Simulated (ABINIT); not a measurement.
# Au (Pm-3m) in ABINIT: positron lifetime with LDA

Aim: the positron lifetime of Au with LDA.

Everything below comes from runs of ABINIT 10.8.3 (patched build). Logs are shortened: lines on timing, memory, paths and dates and some standing lists are left out, and cuts for length are marked. The log counts tension as positive stress, the text compression.

## (1) The cell of the first run

Symmetry: Pm-3m, No. 221, cubic system. The conventional cell has a = 2.673 Å, b = 2.673 Å, c = 2.673 Å, α = 90.00°, β = 90.00°, γ = 90.00°. Au (site symmetry m-3m) has 6 Au at 2.67 Å as nearest neighbours.

The cell was built by a generator and needn't be a form met in nature.

## (2) Positron lifetime, LDA (volume scaled by 0.92)

run.abi reads:

```
ndtset 2

pp_dirpath "./"
pseudos "Au.LDA_PW-JTH.xml"

acell 3*1.0
rprim
     5.0513756088     0.0000000000     0.0000000000
     0.0000000000     5.0513756088     0.0000000000
     0.0000000000     0.0000000000     5.0513756088
ntypat 1
znucl 79
natom 1
typat 1
chkprim 0
chksymtnons 0
tolsym 1.0e-6
xred
            1/2            1/2            1/2

ecut 20.0
pawecutdg 40.0

ixc 7

nstep 80

iomode 3
prteig 0
prtebands 0
prtwf 0

kptopt1 1
ngkpt1 7 7 7
nshiftk1 1
shiftk1 0.0 0.0 0.0
nband1 10
occopt1 4
tsmear1 0.00499791
tolvrs1 1.0e-10
prtden1 1

positron2 1
ixcpositron2 11
getden2 1
kptopt2 0
nkpt2 1
kpt2 0.0 0.0 0.0
nband2 1
occopt2 2
occ2 1.0
posocc2 1.0
toldfe2 1.0e-7
nline2 10
nnsclo2 2
optforces2 0
optstress2 0
prtden2 0
```

Potentials or basis: JTH PAW LDA v2.0.

Launch:

```bash
$ abinit run.abi > log 2>&1
```

run.abo:

```text
.Version 10.8.3 of ABINIT
 DATASET    1 : space group Pm -3 m (#221); Bravais cP (primitive cubic)
================================================================================
 Values of the parameters that define the memory need for DATASET  1.
     intxc =       0    ionmov =       0      iscf =      17    lmnmax =      18
     lnmax =       6     mgfft =      24  mpssoang =       3    mqgrid =    3001
     natom =       1  nloc_mem =       2    nspden =       1   nspinor =       1
    nsppol =       1      nsym =      48    n1xccc =       1    ntypat =       1
    occopt =       4   xclevel =       1
       mpw =         564          nfft =       13824          nkpt =          20
 PAW method is used; the additional fine FFT grid is defined by:
   mgfftf=        30    nfftf =     27000
================================================================================
================================================================================

 DATASET    2 : space group Pm -3 m (#221); Bravais cP (primitive cubic)
================================================================================
 Values of the parameters that define the memory need for DATASET  2.
     intxc =       0    ionmov =       0      iscf =      17    lmnmax =      18
     lnmax =       6     mgfft =      24  mpssoang =       3    mqgrid =    3001
     natom =       1  nloc_mem =       2    nspden =       1   nspinor =       1
    nsppol =       1      nsym =      48    n1xccc =       1    ntypat =       1
    occopt =       2   xclevel =       1
       mpw =         258          nfft =       13824          nkpt =           1
 PAW method is used; the additional fine FFT grid is defined by:
   mgfftf=        30    nfftf =     27000
================================================================================
================================================================================

--------------------------------------------------------------------------------
------------- Echo of variables that govern the present computation ------------
--------------------------------------------------------------------------------
 -outvars: echo values of preprocessed input variables --------
            acell      1.0000000000E+00  1.0000000000E+00  1.0000000000E+00 Bohr
              amu      1.96966540E+02
          chkprim           0
      chksymtnons           0
             ecut      2.00000000E+01 Hartree
           getden1          0
           getden2          1
              ixc           7
      ixcpositron1          1
      ixcpositron2         11
           jdtset        1    2
           kptopt1          1
           kptopt2          0
         kptrlatt        7    0    0      0    7    0      0    0    7
          kptrlen1     3.53596293E+01
          kptrlen2     3.00000000E+01
            natom           1
            nband1         10
            nband2          1
           ndtset           2
            ngfft          24      24      24
          ngfftdg          30      30      30
             nkpt1         20
             nkpt2          1
            nline1          4
            nline2         10
           nnsclo1          0
           nnsclo2          2
            nstep          80
             nsym          48
           ntypat           1
           occopt1          4
           occopt2          2
        optforces1          2
        optforces2          0
        optstress1          1
        optstress2          0
        pawecutdg      4.00000000E+01 Hartree
         positron1          0
         positron2          1
           prtden1          1
           prtden2          0
        prtebands           0
           prteig           0
            prtwf           0
            rprim      5.0513756088E+00  0.0000000000E+00  0.0000000000E+00
                       0.0000000000E+00  5.0513756088E+00  0.0000000000E+00
                       0.0000000000E+00  0.0000000000E+00  5.0513756088E+00
           shiftk1     0.00000000E+00  0.00000000E+00  0.00000000E+00
           shiftk2     5.00000000E-01  5.00000000E-01  5.00000000E-01
          spgroup         221
           toldfe1     0.00000000E+00 Hartree
           toldfe2     1.00000000E-07 Hartree
           tolsym      1.00000000E-06
           tolvrs1     1.00000000E-10
           tolvrs2     0.00000000E+00
           tsmear1     4.99791000E-03 Hartree
           tsmear2     1.00000000E-02 Hartree
            typat      1
           useylm           1
           xangst      1.3365364270E+00  1.3365364270E+00  1.3365364270E+00
            xcart      2.5256878044E+00  2.5256878044E+00  2.5256878044E+00
             xred      5.0000000000E-01  5.0000000000E-01  5.0000000000E-01
            znucl       79.00000

[... 246 lines left out ...]
 getcut: wavevector=  0.0000  0.0000  0.0000  ngfft=  30  30  30
         ecut(hartree)=     40.000   => boxcut(ratio)=   2.08601

--- Pseudopotential description ------------------------------------------------
- pspini: atom type   1  psp file is ./Au.LDA_PW-JTH.xml
 Pseudopotential format is: paw10
 basis_size (lnmax)=  6 (lmn_size= 18), orbitals=   0   0   1   1   2   2
 Spheres core radius: rc_sph= 2.50869560
 Shapefunction is SIN type: shapef(r)=[sin(pi*r/rshp)/(pi*r/rshp)]**2
 Radius for shape functions =  2.26305713
 Compensation charge density is not taken into account in XC energy/potential

--------------------------------------------------------------------------------

================================================================================

--- !BeginCycle
iteration_state: {dtset: 2, }
solver: {iscf: 17, nstep: 80, nline: 10, wfoptalg: 10, }
tolerances: {toldfe: 1.00E-07, }
...

     iter   Etot(hartree)      deltaE(h)  residm     nres2
 ETOT  1  -34.668482174041    -3.467E+01 7.717E-04 1.186E+00
 ETOT  2  -34.668603629820    -1.215E-04 5.014E-08 3.432E-01
 ETOT  3  -34.668603673996    -4.418E-08 1.127E-15 1.323E-03
 ETOT  4  -34.668603673996     2.274E-13 2.557E-22 2.711E-05

 At SCF step    4, etot is converged :
  for the second time, diff in etot=  2.274E-13 < toldfe=  1.000E-07

--- !ResultsGS
iteration_state: {dtset: 2, }
comment   : Summary of ground state results
lattice_vectors:
- [  5.0513756,   0.0000000,   0.0000000, ]
- [  0.0000000,   5.0513756,   0.0000000, ]
- [  0.0000000,   0.0000000,   5.0513756, ]
lattice_lengths: [   5.05138,    5.05138,    5.05138, ]
lattice_angles: [ 90.000,  90.000,  90.000, ] # degrees, (23, 13, 12)
lattice_volume:   1.2889290E+02
convergence: {deltae:  2.274E-13, res2:  2.711E-05, residm:  2.557E-22, diffor:  0.000E+00, }
etotal    :  -3.46686037E+01
entropy   :   0.00000000E+00
fermie    :  -3.53906048E-01
cartesian_stress_tensor: null
pressure_GPa: null
xred      :
- [  5.0000E-01,   5.0000E-01,   5.0000E-01, Au]
cartesian_forces: null
force_length_stats: {min: null, max: null, mean: null, }
...

 Integrated electronic density in atomic spheres:
 ------------------------------------------------
 Atom  Sphere_radius  Integrated_density
    1        2.50870          0.16976678

--------------------------------------------------------------------------------
 Results for electron-positron annihilation:

 # Zero-positron density limit of Arponen and Pajanne fitted by Sterne & Kaiser
   Ref.: P.A. Sterne and J.H. Kaiser, Phys. Rev. B 43, 13892 (1991)
 # Enhancement factor of Sterne & Kaiser
   Ref.: P.A. Sterne and J.H. Kaiser, Phys. Rev. B 43, 13892 (1991)

 Positron lifetime                         (ps)   =  1.51762176E+02
 Positron lifetime with IPM for core elec. (ps)   =  1.54652377E+02
 Annihilation rate                         (ns-1) =  6.58925711E+00
 Annihilation rate with IPM for core elec. (ns-1) =  6.46611464E+00

 Annihilation rate core/valence decomposition:
   Core    contribution to ann.rate          (ns-1) =  1.08147352E+00
   Valence contribution to ann.rate          (ns-1) =  5.50778359E+00
   Core    contribution to ann.rate with IPM (ns-1) =  8.96312444E-01
   Valence contribution to ann.rate with IPM (ns-1) =  5.56980219E+00

 Annihilation rate PAW decomposition:
   Plane-wave contribution to ann.rate          (ns-1) =  5.66703218E+00
   Plane-wave valence contribution to ann.rate  (ns-1) =  5.54069115E+00
   On-site core contribution to ann.rate        (ns-1) =  9.55132490E-01
   On-site valence contribution to ann.rate     (ns-1) = -3.29075640E-02
   Plane-wave contribution to ann.rate with IPM (ns-1) =  5.62195761E+00
   Plane-wave core contrb. to ann.rate with IPM (ns-1) =  4.16649916E-02

      (*) IPM=Independent particle Model

================================================================================

 ----iterations are completed or convergence reached----

 Mean square residual over all n,k,spin=   25.571E-23; max=  25.571E-23
 reduced coordinates (array xred) for    1 atoms
       0.500000000000      0.500000000000      0.500000000000
 rms dE/dt=  0.0000E+00; max dE/dt=  0.0000E+00; dE/dt below (all hartree)
    1       0.000000000000      0.000000000000      0.000000000000

 cartesian coordinates (angstrom) at end:
    1      1.33653642703739     1.33653642703739     1.33653642703739
 length scales=  1.000000000000  1.000000000000  1.000000000000 bohr
              =  0.529177210544  0.529177210544  0.529177210544 angstroms
 Fermi (or HOMO) energy (hartree) =  -0.35391   Average Vxc (hartree)=  -0.34638
 Eigenvalues (hartree) for nkpt=   1  k points:
 kpt#   1, nband=  1, wtk=  1.00000, kpt=  0.0000  0.0000  0.0000 (reduced coord)
  -0.35391

--- !EnergyTerms
iteration_state     : {dtset: 2, }
comment             : Components of total free energy in Hartree
kinetic             :  1.70097560328613E-01
local_psp           : -8.36530978074623E-01
PAW spherical_terms :  1.04095479430069E-01
positronic          : -5.62337938315940E-01
electronic          : -3.43146976260409E+01
electron_positron_interaction:  2.08947901550153E-01
total_energy        : -3.46680876628066E+01
total_energy_eV     : -9.43366723802160E+02
...

--- !EnergyTermsDC
iteration_state     : {dtset: 2, }
comment             : '"Double-counting" decomposition of free energy'
band_energy         : -3.53906047955239E-01
PAW spherical_terms :  0.00000000000000E+00
electron_positron_dc: -2.08947901550165E-01
positronic          : -5.62853949505401E-01
electronic          : -3.43146976260409E+01
electron_positron_interaction:  2.08947901550153E-01
total_energy_dc     : -3.46686036739961E+01
total_energy_dc_eV  : -9.43380765181944E+02
...

== END DATASET(S) ==============================================================
================================================================================

 -outvars: echo values of variables after computation  --------
            acell      1.0000000000E+00  1.0000000000E+00  1.0000000000E+00 Bohr
           etotal1    -3.4314697626E+01
           etotal2    -3.4668603674E+01
            fcart1    -0.0000000000E+00 -0.0000000000E+00 -0.0000000000E+00
            fcart2     9.9999999999E+99  9.9999999999E+99  9.9999999999E+99
            rprim      5.0513756088E+00  0.0000000000E+00  0.0000000000E+00
                       0.0000000000E+00  5.0513756088E+00  0.0000000000E+00
                       0.0000000000E+00  0.0000000000E+00  5.0513756088E+00
           strten1     1.2449039242E-05  1.2449039242E-05  1.2449039242E-05
                       0.0000000000E+00  0.0000000000E+00  0.0000000000E+00
           strten2     9.9999999999E+99  9.9999999999E+99  9.9999999999E+99
                       9.9999999999E+99  9.9999999999E+99  9.9999999999E+99
           xangst      1.3365364270E+00  1.3365364270E+00  1.3365364270E+00
             xred      5.0000000000E-01  5.0000000000E-01  5.0000000000E-01
 Calculation completed.
```

Run time: 4 s. Hardware: 1 thread of AMD EPYC 9R45 (Zen 5), shared host; peak memory 0.07 GiB.

Results:

* Free energy: -933.7505 eV
* Pressure: -0.4 GPa
* Band gap on the k mesh: none (metal or under the smearing width)
* Positron lifetime, core in the independent-particle model: 155 ps
* Positron lifetime: 152 ps

Caveat: the PAW basis is incomplete for the positron. The run has no spin-orbit coupling, so splittings on Au are missing.
